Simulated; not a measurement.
Here are 2 structures of SnCl2, each relaxed with r2SCAN. Computed values alone, no measurements; non-magnetic cells, some hypothetical.

1T monolayer:
```
Sn Cl
1.0
     4.25680    0.00000    0.00000
    -2.12840    3.68650    0.00000
     0.00000    0.00000   29.48493
Sn Cl
1 2
Direct
  0.00000 0.00000 0.30524
  0.33333 0.66667 0.35558
  0.66667 0.33333 0.25490
```
Two periodic directions, a and b.

2H monolayer:
```
Sn Cl
1.0
     4.03797    0.00000    0.00000
    -2.01898    3.49698    0.00000
     0.00000    0.00000   29.90859
Sn Cl
1 2
Direct
  0.33333 0.66667 0.30092
  0.66667 0.33333 0.35768
  0.66667 0.33333 0.24415
```
The sheet repeats along a and b alone.

**Question.** Which is lowest in energy with r2SCAN, and by how much?

**Answer.** Among these cells the lowest with r2SCAN is 1T monolayer, 97 meV an atom below the next, 2H monolayer. Other structures, not computed here, could lie lower.

**Question.** Does the order change among the functionals that relaxed these cells?

**Answer.** Not for the lowest cell. PBEsol, LDA, PBE agree on the lowest cell. PBEsol: 1T monolayer 0, 2H monolayer 88 meV an atom. LDA: 1T monolayer 0, 2H monolayer 84 meV an atom.

**Question.** What gaps does HSE06 give on these cells?

**Answer.** 1T monolayer: 3.18 i (K → Γ); 2H monolayer: 3.51 i (K → M) (eV; d direct, i indirect).

**Question.** What gaps does PBE give on these cells?

**Answer.** 1T monolayer: 2.35 i (K → Γ); 2H monolayer: 2.75 i (K → M) (eV; d direct, i indirect).

Spin-orbit coupling is left out, which matters wherever the heavy atoms make up the band edges.

The meshes of the hybrids are coarse, so their gaps aren't converged to the digits shown.

Time and hardware: 16 timed runs behind this (inputs of 3 atoms) took 6.5 to 48 s of wall time each (median 16 s), on 2 threads of AMD EPYC 7R13 (Zen 3), plus one NVIDIA H100 GPU for 12 of the runs. For example: PBE band structure (2 runs), 6.5 to 11 s each on 2 threads; HSE06 single point (2 runs), 44 to 48 s each on one NVIDIA H100 GPU, with 2 threads. Each time covers all that its run computed. The hosts were shared, so the times are rough. The program was a development build.
